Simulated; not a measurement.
BaO (P6_3/mmc) at 3 levels of theory

One geometry, relaxed with PBE; plane waves with PAW potentials, scalar-relativistic. No spin polarisation. Gaps are the least over mesh and band path; pressure is positive in compression.

```cif
data_structure
_symmetry_space_group_name_H-M 'P 1'
_symmetry_Int_Tables_number 1
_cell_length_a 3.8948
_cell_length_b 3.8948
_cell_length_c 19.5701
_cell_angle_alpha 90.000
_cell_angle_beta 90.000
_cell_angle_gamma 120.000
_cell_volume 257.10
loop_
_atom_site_label
_atom_site_type_symbol
_atom_site_fract_x
_atom_site_fract_y
_atom_site_fract_z
_atom_site_occupancy
Ba1 Ba 0.66667 0.33333 0.91702 1
Ba2 Ba 0.33333 0.66667 0.41702 1
Ba3 Ba 0.33333 0.66667 0.08298 1
Ba4 Ba 0.66667 0.33333 0.58298 1
Ba5 Ba 0.00000 0.00000 0.25000 1
Ba6 Ba 0.00000 0.00000 0.75000 1
O1 O 0.66667 0.33333 0.33454 1
O2 O 0.33333 0.66667 0.83454 1
O3 O 0.33333 0.66667 0.66546 1
O4 O 0.66667 0.33333 0.16546 1
O5 O 0.00000 0.00000 0.00000 1
O6 O 0.00000 0.00000 0.50000 1
```

```tsv
level	cutoff (eV)	k mesh	gap (eV)	pressure (GPa)
PBE	420	12×12×2	2.41	0.0
r2SCAN	500	12×12×2	2.74	-1.2
PBEsol	420	12×12×2	2.31	-3.3
```

Spin-orbit coupling matters for the bands of heavy elements and is left out.

The structure comes from a generated guess; another structure or a mixture of phases may lie lower.

Wall-clock times with 12 atoms in the input, where recorded: PBE cell relaxation, 1.7 min; PBEsol single point, 1.9 min; PBE single point, 2 min; r2SCAN single point, 3.2 min. They ran on one thread of Intel Xeon Platinum 8488C (Sapphire Rapids). This isn't a like-for-like benchmark. The hosts were shared with other jobs. The program was a development build.
